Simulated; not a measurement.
CdI2-type MnF2

The computed numbers are results of PBE+U (U_eff = 3.9 eV on Mn 3d), scalar-relativistic (collinear spin) in a plane-wave PAW code at 420 eV, 8×8×6 k-mesh, Gaussian smearing of 0.05 eV. The datasets are the program's generated set soft_2.

```
CELL_PARAMETERS angstrom
3.37431 0.00000 0.00000
-1.68716 2.92224 0.00000
0.00000 0.00000 4.95762
ATOMIC_POSITIONS crystal
Mn 0.00000 0.00000 0.00000
F 0.33333 0.66667 0.19426
F 0.66667 0.33333 0.80574
```

This is a trial structure; measured cells of the compound in the Crystallography Open Database are in space group P42/mnm.

Magnetic state: ferromagnetic, site spin moments Mn 4.30; F 0.07 μB.

The cell has space group P-3m1 (read at 0.01 Å). In it the stress is -0.06, -0.06, 0.07, 0.00, 0.00, 0.00 GPa, so the shape isn't fully relaxed, and the largest force component 0.004 eV/Å. Each change below starts from this cell, without further relaxation. Stress is in GPa, positive in compression, in the order xx, yy, zz, yz, xz, xy; energies are counted from the cell above.

**Question.** What happens when atom 1 (Mn) is moved by 0.20 Å along z?

**Answer.** The energy changes by 136.6 meV per cell, and the force on it along the shift is -1.340 eV/Å (−F/u = 6.70 eV/Å²). Stress: 1.24, 1.24, -1.25, 0.00, 0.00, 0.00. The gap on the mesh goes from 3.18 eV to 3.10 eV. Spin moments: Mn 4.22; F 0.07, 0.06 μB.
```
atom  Fx (eV/Å)     Fy      Fz
 Mn1      0.000  0.000  -1.340
  F2      0.000  0.000   0.673
  F3      0.000  0.000   0.666
```
In a harmonic crystal the energy would rise by −½F·u = ½ × 6.70 × 0.20² eV = 134.0 meV, which matches.

**Question.** What stress follows from an engineering strain of 1 % in zz, atoms carried along?

**Answer.** -0.46, -0.46, -0.37, 0.00, 0.00, 0.00 GPa; the energy changes by 0.4 meV per cell. The gap on the mesh goes from 3.18 eV to 3.20 eV.
| atom | Fx (eV/Å) | Fy | Fz |
| --- | --- | --- | --- |
| Mn1 | 0.000 | 0.000 | 0.000 |
| F2 | 0.000 | 0.000 | -0.071 |
| F3 | 0.000 | 0.000 | 0.071 |
The change of the stress over the strain gives a clamped-atom stiffness of about 44 GPa for this component, a secant value that lies under the elastic constant in tension and over it in compression, by several per cent for each per cent of strain.

**Question.** All atoms and the cell are disturbed at random:
```xyz
3
Lattice="3.4318 0.0018 -0.0419 -1.7144 2.9080 0.0050 -0.0615 -0.0271 4.9981" Properties=species:S:1:pos:R:3 pbc="T T T"
Mn    0.0620    0.0303   -0.1597
F    -0.1485    1.9376    1.0433
F     1.7424    0.9148    4.0776
```
Give the energy change, the stress and the forces.

**Answer.** 235.6 meV per cell; stress 0.98, 0.51, -1.70, -0.50, 2.01, 0.99 GPa. The gap on the mesh goes from 3.18 eV to 2.89 eV. Spin moments: Mn 4.17; F 0.05, 0.07 μB.
```tsv
atom	Fx (eV/Å)	Fy	Fz
Mn1	0.092	-0.095	1.410
F2	0.297	-0.045	-0.709
F3	-0.388	0.141	-0.701
```

With a Hubbard U or exact exchange the result depends on the state in which the open shell ends, and a lower one can't be excluded. Site moments are of spin, integrated over atomic spheres. The moments were started parallel, and the real magnetic order may be another.

Cost: 4 timed runs behind this (inputs of 3 atoms) took 7.2 to 45 s of wall time each, on 2 threads of Arm Neoverse V1. Launch command: `dft run input.yaml --threads 2 --pin off --max-ram 2662MiB --backend cpu --events-out ev --progress --plain --runs-dir out`. The hosts were shared, and the program was a development build.
